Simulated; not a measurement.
Theory: DFT PBE, scalar-relativistic, plane waves, PAW. Cutoff 420 eV, Γ-centred meshes of about 0.25 Å⁻¹ or finer for metals and 0.3 Å⁻¹ for insulators (2π included), Gaussian smearing. No spin polarisation.

These are static total energies at zero pressure.

Two forms of Sn₅GeN₂ were relaxed alike.

A.

```
Sn Ge N
1.0
    -3.91940    3.91940    2.95304
     3.91940   -3.91940    2.95304
     3.91940    3.91940   -2.95304
Sn Ge N
5 1 2
Cartesian
  5.1372 1.1003 0.0000
  2.8191 1.2178 2.9530
  1.1003 2.7016 0.0000
  -1.2178 2.8191 2.9530
  0.0000 0.0000 2.9530
  0.0000 0.0000 0.0000
  3.9194 0.0000 1.4765
  0.0000 3.9194 1.4765
```

B.

```
Sn Ge N
1.0
     3.49475   -3.74576    0.00000
     3.49475    3.74576    0.00000
     0.00000    0.00000    7.50446
Sn Ge N
5 1 2
Direct
  0.50000 0.50000 0.50000
  0.00000 0.50000 0.21186
  0.50000 0.00000 0.78814
  0.00000 0.50000 0.78814
  0.50000 0.00000 0.21186
  0.00000 0.00000 0.00000
  0.92499 0.07501 0.50000
  0.07501 0.92499 0.50000
```

Question: Which would you expect to be lower, and how large is the difference?

Answer: A is lower, by 110 meV/atom. A has space group I4/m (No. 87), 22.7 Å³/atom and no gap on its mesh; B has space group Cmmm (No. 65), 24.6 Å³/atom and no gap. The shortest distance is 2.21 Å (Sn–N) in A and 1.12 Å (N–N) in B. B holds N–N pairs as short as in free N₂ molecules (shortest 1.12 Å); in A the shortest N–N distance is 2.95 Å. The denser one is the lower, and pressure would at first widen the difference. Even the lower one lies +0.16 eV/atom against the reference forms of the elements (uncorrected), so neither is stable at this level. In A, around Sn on a site of symmetry m lie 2 N at 2.21 Å, 1 Ge at 2.92 Å and 1 Sn at 3.07 Å; Ge is surrounded by 6 Sn at 2.92–2.95 Å; N has 4 Sn at 2.21 Å; 1 more site not described. In B, Sn on a site of symmetry mmm has 2 N at 3.18 Å, 8 Sn at 3.35 Å and 4 N at 3.54 Å; Ge is surrounded by 8 Sn at 3.01 Å and 4 N at 3.79 Å; N has 1 N at 1.12 Å, 5 Sn at 3.07–3.18 Å, 6 Sn at 3.54–3.70 Å and 2 Ge at 3.79 Å; 1 more site not described. Both come from trial cells of a structure search.

The zero gap of I4/m may come from the functional, which often closes small gaps. With atoms moved at random, A came back. B had no clear such test and can be a saddle point.

Time and hardware: of two of the runs behind this (PBE cell relaxation; inputs of 8 atoms), the shorter needed 3.7 min of wall time and the longer 4.5 min, on one thread of Arm Neoverse V2. Launch command: `dft run input.yaml --threads 1 --pin off --max-ram 2560MiB --backend cpu --events-out ev --progress --plain --runs-dir out`. The hosts were shared, so the times are rough. The program was a development build.
